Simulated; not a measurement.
Computed with DFT PBE, scalar-relativistic, plane waves, PAW. All cells share a 420 eV cutoff and Γ-centred k meshes spaced at most about 0.3 Å⁻¹ (about 0.25 or finer for metals, 2π included). No spin polarisation.

All energies are static (0 K, no zero-point motion).

Compare these two cells of Si₂Sn₃, each relaxed at this level.

A. Space group R-3m (No. 166), trigonal, a = 4.364 Å, c = 53.861 Å. Si on its first site has 1 Si at 2.37 Å and 3 Sn at 2.66 Å; around Si on its second site lie 1 Si at 2.37 Å and 3 Si at 2.60 Å; Sn on its first site is surrounded by 4 Sn at 2.78–2.84 Å; Sn on its second site has 4 Sn at 2.78–2.87 Å; Sn on its third site has 3 Si at 2.66 Å and 1 Sn at 2.87 Å.

B. Space group R-3m (No. 166), trigonal, a = 4.066 Å, c = 25.450 Å. Si has 6 Sn at 2.74–2.89 Å; around Sn on a site of symmetry 3m lie 3 Si at 2.74 Å; Sn on a site of symmetry -3m is surrounded by 6 Si at 2.89 Å.

Question: Which is lower in energy, and by how much?

Answer: A is lower, by 102 meV/atom. A has Si and Sn ordered on diamond sites, space group R-3m (No. 166), 29.6 Å³/atom and no gap on its mesh; B has the tetradymite type, space group R-3m (No. 166), 24.3 Å³/atom and no gap. Counting Si atoms around Sn (those within 1.25 times the shortest such distance or 1.15 times the sum of covalent radii, 1.27 where that leaves under three; the shortest distance is added where it exceeds 1.18 times the sum of covalent radii; a slash parts the counts of unlike sites), A has Sn 3/3 from 4.5 Å/3 from 5.5 Å and B has Sn 3/6. The lower one is the more open, so pressure narrows the difference. Even the lower one lies +0.16 eV/atom against the reference forms of the elements (uncorrected), so neither is stable at this level. Both come from invented guesses.

Cells relaxed within their symmetry can be saddle points.
